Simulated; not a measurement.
# TiSe, blende type: relaxing cell and atoms, part 2 of 2

Wanted: the geometry at rest of TiSe, blende type (a borrowed structure type, volume estimated), relaxing cell and atoms, and its electronic structure there.

DFT, r2SCAN, collinear spin, plane waves, PAW. Relaxing cell and atoms.

### Step 3. The log goes on

Output, continued:

```text
SCF iter   1: F=-15968.542165 eV  HF=-15968.542163 eV  |F-HF|=2.34e-6  |Δ(HF+E_count)|=         —  Δρ=1.17e-5 (↑1.17e-5 ↓9.60e-6)  dr2=1.81e-7  dr2_τ=6.57e-8  dr2_m=1.64e-8  M=3.985 μB ∫|m|=4.306 μB  β_m=1.20  ethr=6.66e-9  ⟨swp⟩=3.1  Hψ=17298  notcnv=0
preconditioner: auto → Kerker (q_TF=auto, 2.465 Å⁻¹)  [metal: Δε(μ)=0.026 eV  Ē_g=9.367 eV  σ=0.100 eV  W_gap=0.07  n_scr=28 (ndim 8)  ℏωp=16.4 eV  f_vac=0.066  D(μ)=4.46/eV (n_scr^D=36)]
spin=Collinear: Kerker preconditioning applied to the charge; magnetization (m = ρ↑ − ρ↓) channel mixes plain (no charge-response kernel on spin).
SCF iter   2: F=-15968.542165 eV  HF=-15968.542165 eV  |F-HF|=2.41e-7  |Δ(HF+E_count)|=   2.12e-6  Δρ=7.67e-6 (↑7.33e-6 ↓7.67e-6)  dr2=1.28e-7  dr2_τ=8.74e-9  dr2_m=5.69e-10  M=3.985 μB ∫|m|=4.306 μB  β_m=1.20  ethr=3.23e-10  ⟨swp⟩=2.1  Hψ=3173  notcnv=0  κ⁻¹=1.0e0(r=1)
SCF iter   3: F=-15968.542165 eV  HF=-15968.542165 eV  |F-HF|=1.12e-7  |Δ(HF+E_count)|=   1.42e-7  Δρ=5.22e-6 (↑5.22e-6 ↓4.95e-6)  dr2=7.87e-8  dr2_τ=3.07e-9  dr2_m=2.64e-10  M=3.985 μB ∫|m|=4.306 μB  β_m=1.20  ethr=2.28e-10  ⟨swp⟩=1.5  Hψ=2686  notcnv=0  κ⁻¹=1.3e-1(r=2)
SCF iter   4: F=-15968.542165 eV  HF=-15968.542165 eV  |F-HF|=3.47e-8  |Δ(HF+E_count)|=   8.74e-8  Δρ=1.96e-6 (↑1.96e-6 ↓1.75e-6)  dr2=1.52e-8  dr2_τ=4.69e-10  dr2_m=2.08e-10  M=3.985 μB ∫|m|=4.306 μB  β_m=1.20  ethr=1.41e-10  ⟨swp⟩=2.0  Hψ=3367  notcnv=0  κ⁻¹=2.4e-2(r=3)
SCF iter   5: F=-15968.542165 eV  HF=-15968.542165 eV  |F-HF|=1.13e-8  |Δ(HF+E_count)|=   2.41e-8  Δρ=1.92e-6 (↑1.85e-6 ↓1.92e-6)  dr2=7.77e-9  dr2_τ=7.37e-10  dr2_m=1.75e-11  M=3.985 μB ∫|m|=4.306 μB  β_m=1.20  ethr=2.72e-11  ⟨swp⟩=2.0  Hψ=2939  notcnv=0  κ⁻¹=8.0e-3(r=4)
SCF iter   6: F=-15968.542165 eV  HF=-15968.542165 eV  |F-HF|=1.51e-9  |Δ(HF+E_count)|=   1.45e-8  Δρ=6.05e-7 (↑6.05e-7 ↓5.87e-7)  dr2=5.35e-10  dr2_τ=3.56e-11  dr2_m=3.89e-11  M=3.985 μB ∫|m|=4.306 μB  β_m=1.20  ethr=1.39e-11  ⟨swp⟩=2.0  Hψ=4155  notcnv=0  κ⁻¹=1.3e-3(r=5)
SCF iter   7: F=-15968.542165 eV  HF=-15968.542165 eV  |F-HF|=1.78e-10  |Δ(HF+E_count)|=  8.29e-10  Δρ=4.23e-7 (↑4.23e-7 ↓3.92e-7)  dr2=2.83e-10  dr2_τ=8.38e-12  dr2_m=7.63e-12  M=3.985 μB ∫|m|=4.306 μB  β_m=1.20  ethr=1.00e-12  ⟨swp⟩=2.0  Hψ=4141  notcnv=0  κ⁻¹=1.2e-3(r=6)
SCF iter   8: F=-15968.542165 eV  HF=-15968.542165 eV  |F-HF|=4.73e-11  |Δ(HF+E_count)|=  4.00e-11  Δρ=2.79e-7 (↑2.79e-7 ↓2.56e-7)  dr2=1.28e-10  dr2_τ=1.90e-12  dr2_m=2.66e-12  M=3.985 μB ∫|m|=4.306 μB  β_m=1.20  ethr=1.00e-12  ⟨swp⟩=2.0  Hψ=4078  notcnv=0  κ⁻¹=4.0e-4(r=7)
SCF iter   9: F=-15968.542165 eV  HF=-15968.542165 eV  |F-HF|=1.82e-12  |Δ(HF+E_count)|=  3.64e-12  Δρ=1.50e-7 (↑1.50e-7 ↓1.40e-7)  dr2=4.06e-11  dr2_τ=1.33e-12  dr2_m=5.41e-13  M=3.985 μB ∫|m|=4.306 μB  β_m=1.20  ethr=1.00e-12  ⟨swp⟩=2.0  Hψ=2884  notcnv=0  κ⁻¹=8.4e-5(r=8)
SCF iter  10: F=-15968.542165 eV  HF=-15968.542165 eV  |F-HF|=7.28e-12  |Δ(HF+E_count)|=  3.27e-11  Δρ=5.78e-8 (↑5.78e-8 ↓4.71e-8)  dr2=4.67e-12  dr2_τ=2.94e-13  dr2_m=5.52e-13  M=3.985 μB ∫|m|=4.306 μB  ethr=1.00e-12  ⟨swp⟩=4.9  Hψ=8254  notcnv=0
SCF 3 converged in 10 iterations: F = -15968.542165 eV  dr2 = 4.67e-12
relax step   3: F+E_penalty+E_count = -15968.54216538 eV  Δ(F+E_penalty+E_count) = -2.387e-4 eV  max|allowed force component| = 1.827e-17 eV/Å  Δτ_max = 0.0000 Å  P = -0.000 GPa  Ω = 103.023 Å³  stress off target by 1.68e-2 GPa  SCF on the basis re-selected at this cell (its energy is not comparable with the rows above)  (10 SCF iters)
basis re-selected at this cell: Δ(F+E_penalty+E_count) = -2.387e-4 eV, ΔP = +0.001 GPa vs the last step (what re-selecting the basis moved, of the pressure what is left beyond the Pulay correction that the steps carried, after the strain that the cell walked since its last selection, with what the two solves' SCF thresholds leave and, on support functions, any second-order correction that the steps lacked; it is no measure of the basis error at this ecutwfc). This SCF's stress stands 1.68e-2 GPa from its target on what of the cell is left free (relax.cell.stress_tol is 5.00e-2 GPa) and its largest allowed force component is 1.83e-17 eV/Å (relax.f_tol is 3.00e-2 eV/Å): within both
SCF converged after 10 iterations
Stability not checked: this state was not tested for a lower state beside it, because the mixer in use, unlike msr1, does not test its closes by its own steps (another_mixer; see scf.mixing.algorithm and scf.lower_state_search)
Magnetization: 3.9845 μB (29.9923 up, 26.0077 down)
Absolute magnetization: 4.2894 μB (∫|ρ↑−ρ↓|, with the PAW one-centre terms)
Spin contamination: 0.0328 ħ² per cell (⟨S²⟩ above its minimum at these occupations)
Per-site moments (μB) at R_I (Å): [(1.489066358549954, 1.0549852965056854), (1.4890663585499542, 1.0549852965056856), (-0.05499195042866741, 1.0549852965056856), (-0.0549919504286674, 1.0549852965056854)]
Free energy (F): -15968.542165 eV
Harris-Foulkes:  -15968.542165 eV  (|F-HF|=7.28e-12)
Internal energy: -15968.396572 eV  (E = F + TS)
E sigma→0 (E₀):  -15968.469369 eV
Entropy (-TS):   -0.145593 eV (-36.398 meV/atom)
Fermi energy:    8.566665 eV
--- Per-component energies (eV) ---
  E_band       = -1261.489980
  E_kinetic    = 785.821090
  E_local      = -7541.759496  (includes V_loc(G=0)·N_el)
  E_nonlocal   = -1166.976924
  E_hartree    = 3531.260689
  E_xc         = -382.487380
  E_vxc        = -477.127196  (∫ρ·V_xc dr)
  E_paw        = -5968.338571  (= ΣΔE_a)
  E_vpaw       = 47.073170  (= ΣTr[D̂ρ^β])
  E_aug_tail   = -0.000247  (compensation charges beyond the density's cutoff)
  E_vtau       = 28.958347  (kinetic-family band-sum trace: ∫τ·v_τ [+ j·A + Jᵃ·Aᵃ] dr)
  E_ewald      = -5221.879279
  E_core_change = -4.036455  (= ΣΔE_core)
  E_smearing   = -0.145593  (= −TS)
  E_closure    = -0.000000  (closes the sum)
  Σ components = -15968.542165   (vs F -15968.542165, Δ=0.00e0)
--- Forces (eV/Å), atoms counted from 1 ---
  atom   1  Ti    -0.00000000    -0.00000000    -0.00000000
  atom   2  Ti    -0.00000000    -0.00000000    -0.00000000
  atom   3  Se     0.00000000     0.00000000     0.00000000
  atom   4  Se     0.00000000     0.00000000     0.00000000
  max |Σ_I F_I| component: 4.75e-17 eV/Å
--- Stress (GPa, compression-positive) ---
       -0.008547      -0.000000       0.000000
       -0.000000      -0.008547      -0.000000
        0.000000      -0.000000       0.016787
  P = ⅓ Tr σ = -0.0001 GPa (-0.001 kbar)
--- Band table (eV; the first three rows and the last of 60) ---
  k-point 0 ↑: bands = ["-51.4423", "-51.4410", "-40.5438", "-40.5438", "-40.5437", "-40.5433", "-40.5433", "-40.5426", "-40.5369", "-40.5368", "-40.5367", "-40.5366", "-26.7716", "-26.7548", "-26.7548", "-26.7461", "-26.7457", "-26.7457", "-6.2225", "-5.4957", "2.8551", "4.5468", "4.5468", "4.5468", "4.7412", "4.7412", "7.8213", "8.0780", "8.0788", "8.3931", "8.5373", "9.4516", "9.7131", "9.7131", "11.9282", "11.9282", "11.9288", "12.9024", "14.2465", "15.0359", "15.0379", "15.0379"]
  k-point 1 ↑: bands = ["-51.4421", "-51.4412", "-40.5437", "-40.5437", "-40.5435", "-40.5434", "-40.5434", "-40.5428", "-40.5369", "-40.5368", "-40.5367", "-40.5366", "-26.7679", "-26.7535", "-26.7535", "-26.7499", "-26.7471", "-26.7471", "-6.1223", "-5.6088", "3.0112", "4.1567", "4.5649", "4.5649", "4.7009", "4.7009", "7.6260", "7.9629", "8.1415", "8.4659", "9.2258", "9.9817", "9.9817", "10.1177", "11.5042", "11.5042", "11.7507", "12.5532", "14.3115", "14.5350", "15.5282", "15.5282"]
  k-point 2 ↑: bands = ["-51.4417", "-51.4417", "-40.5435", "-40.5435", "-40.5435", "-40.5435", "-40.5432", "-40.5432", "-40.5369", "-40.5369", "-40.5367", "-40.5367", "-26.7589", "-26.7589", "-26.7503", "-26.7503", "-26.7503", "-26.7503", "-5.8720", "-5.8720", "3.4827", "3.4827", "4.6219", "4.6219", "4.6219", "4.6219", "7.7170", "7.7170", "8.2997", "8.2997", "10.5939", "10.5939", "10.6777", "10.6777", "10.6777", "10.6777", "11.6298", "11.6298", "14.2251", "14.2251", "16.6947", "16.6947"]
  k-point 29 ↓: bands = ["-49.5686", "-49.5686", "-40.5571", "-40.5571", "-40.5569", "-40.5569", "-40.5561", "-40.5561", "-40.5497", "-40.5497", "-40.5496", "-40.5496", "-24.8455", "-24.8455", "-24.8334", "-24.8334", "-24.8302", "-24.8302", "-5.5511", "-5.5511", "3.9193", "3.9193", "4.0753", "4.0753", "4.8072", "4.8072", "8.9509", "8.9509", "10.1310", "10.1310", "11.1543", "11.1543", "11.2974", "11.2974", "12.0966", "12.0966", "15.0570", "15.0570", "16.1449", "16.1449", "16.7492", "16.7492"]
--- Relaxed structure (2 steps of the walk, 2 accepted, 1 SCFs on fresh bases) ---
  F+E_penalty+E_count = -15968.54216538 eV   max|allowed force component| = 1.827e-17 eV/Å   (the final SCF, on the basis selected at the relaxed cell)
  cell:  # Å, volume = 103.0233 Å³
    - [2.952708811842267, 2.952708811842267, -4.549724395418139e-34]
    - [-2.952708811842267, 2.952708811842267, -5.156354314807225e-34]
    - [6.066299193890852e-35, -9.706078710225364e-34, 5.908321947238893]
  atoms:
    - { symbol: Ti, position: [-4.4972223053311014e-35, 4.4972223053311014e-35, 5.110479892421708e-37] }
    - { symbol: Ti, position: [0.49999999999999994, 0.49999999999999994, 0.5000000000000001] }
    - { symbol: Se, position: [0.49999999999999994, 4.365782949987243e-35, 0.25000000000000006] }
    - { symbol: Se, position: [1.1556484279377998e-34, 0.49999999999999994, 0.7500000000000001] }
--- Löwdin populations: 4 sites ---
  site symbol       q [e]    m [muB]
     0     Ti     11.2940     2.0524
     1     Ti     11.2940     2.0524
     2     Se     16.5919    -0.1397
     3     Se     16.5919    -0.1397
  spilling = 0.004076 (of n_electrons = 56.000000)
--- Bader charges: 4 sites ---
  site symbol  charge [e]  shift [e]    m [muB]
     0     Ti      1.3627     0.0004     1.7395
     1     Ti      1.3627     0.0004     1.7395
     2     Se     -1.3627     0.0004     0.2528
     3     Se     -1.3627     0.0004     0.2528
  estimated error of the sums over rays = 4.3e-4 e
```

Run time: 61 s. Hardware: 2 threads of Intel Xeon 6975P-C (Granite Rapids), shared host; peak memory 0.71 GiB.

Step by step:

```
step  energy from step 1 (eV/cell)  largest force component (eV/Å)  pressure (GPa)  volume (Å³)
   1                        0.0000                          0.0000            0.49       102.09
   2                       -0.0012                          0.0000            0.00       103.02
   3                       -0.0014                          0.0000            0.00       103.02
```

Step 1 is the start. Step 3 repeats the geometry before on a plane-wave basis chosen anew for that cell, so the energy can jump there without any move; the table keeps such jumps.

| input's cell | before | after | change |
| --- | --- | --- | --- |
| a (Å) | 4.164 | 4.176 | +0.3 % |
| b (Å) | 4.164 | 4.176 | +0.3 % |
| c (Å) | 5.888 | 5.908 | +0.3 % |
| volume (Å³/atom) | 25.52 | 25.76 | +0.9 % |

### Step 4. Total and projected density of states

Counts of states in windows (eV from the Fermi level; tetrahedra), total and projected:

```
from    to  total    up  down  Se p  Ti s  Ti d
-6.0  -5.0   2.25  1.76  0.49  1.67  0.32  0.22
-5.0  -4.0   4.23  1.98  2.24  3.29  0.31  0.56
-4.0  -3.0   5.52  2.25  3.27  4.47  0.02  0.96
-3.0  -2.0   0.00  0.00  0.00  0.00  0.00  0.00
-2.0  -1.0   0.00  0.00  0.00  0.00  0.00  0.00
-1.0   0.0   4.02  4.02  0.00  0.08  0.03  3.78
 0.0   1.0   2.35  1.51  0.84  0.12  0.04  1.92
 1.0   2.0   5.44  3.14  2.30  0.41  0.11  4.46
 2.0   3.0   4.94  1.29  3.66  0.40  0.15  4.02
 3.0   4.0   3.76  0.65  3.11  0.47  0.31  2.62
 4.0   5.0   1.98  1.12  0.85  0.19  0.59  0.38
```

### Step 5. Populations, charges, moments

Gathered by element (positive charge: electrons given up): Löwdin charges also hold the electrons that the projection spills.

```
element  atoms  Bader charge (e)  Bader volume (Å³)  Löwdin charge (e)  Bader moment, size (μB)
     Ti      2             +1.36               14.5              +0.71                     1.74
     Se      2             -1.36               37.0              -0.59                     0.25
```

The Löwdin projection spills 0.4 % of the electrons and depends on the orbitals chosen; where it disagrees with Bader's partition, neither is an observable.

The main site moments: Ti1 up, Ti2 up.

### Step 6. Real-space fields

Maps in the plane spanned by b and c at height 0.500 along a (axes of the input's cell), one cell: b runs left to right (13 points from zero), c bottom to top (18 points), 90° apart. These are the smooth PAW fields, not the true ones near the nuclei.

Valence density. Ten steps from '0' (0.02 e/Å³) to '9' (35.30 e/Å³), finer at the low end (step k begins (100^(k/10) - 1)/99 of the way up):
```
0000000000000
0000000000000
0000000000000
0000000000000
0000000000000
0000001100000
0000024420000
0000256652000
0000267762000
1111256652111
2221124421122
6522111111225
9842100001248
9842100001248
6521000000125
2211000000112
1100000000001
0000000000000
```

ELF. Ten even steps from '0' (0.01) to '9' (0.82):
```
4320000000023
1100000000001
0000000000000
0000001100000
0000011110000
0000014410000
1100058850001
4310375573013
7730470074037
9972265562279
9996148841699
6899414414998
1499831138994
1389841148983
6798730037897
9997510015799
9985200002589
7752000000257
```

Atoms within 0.2 Å of the plane, in fractions of b and c: Ti at (0.50, 0.50), Se at (0.00, 0.25).

### Step 7. Outcome

The summary covers parts 1 to 2.

| quantity | value |
| --- | --- |
| moves | 1 |
| energy gained | 0.3 meV/atom |
| largest move | 0.00 Å |
| space group (0.01 Å), before / after | F-43m / F-43m |
| cell | a = 4.176 Å, b = 4.176 Å, c = 5.908 Å, α = 90.00°, β = 90.00°, γ = 90.00° |
| volume | 25.76 Å³/atom (+0.9 %) |
| pressure at the end | 0.00 GPa |
| formation energy (elements from separate runs) | -0.87 eV/atom |
| character | half-metal |
| density of states, mean within 0.25 eV of the Fermi level | 4.7 per eV per cell |
| gap of spin down | 3.81 eV |
| Bader charges | Ti +1.36, Se -1.36 e |
| net moment | 3.98 μB per cell |
| largest moment | 1.74 μB on Ti (Bader basin) |

What this shows: The volume grew by 0.9 %, and the atoms end where they began within the cell. With 16 symmetry operations imposed, the end may be a saddle point towards distortions that break them. It is a half-metal: only one spin has states at the Fermi level; within 0.25 eV of the Fermi level the density of states averages 4.7 per eV per cell, mostly Ti d (90 %), but it varies sharply: 2.3 at the Fermi level itself, on this mesh. Ti loses most charge (+1.36 e on average) and Se gains most (-1.36 e). Against the elements' reference phases (Ti hcp, Se trigonal (grey) selenium; separate runs with the same functional) the formation energy is -0.87 eV per atom, so it holds against falling apart into elements.

Keep in mind: one start, so the state may not be the lowest.
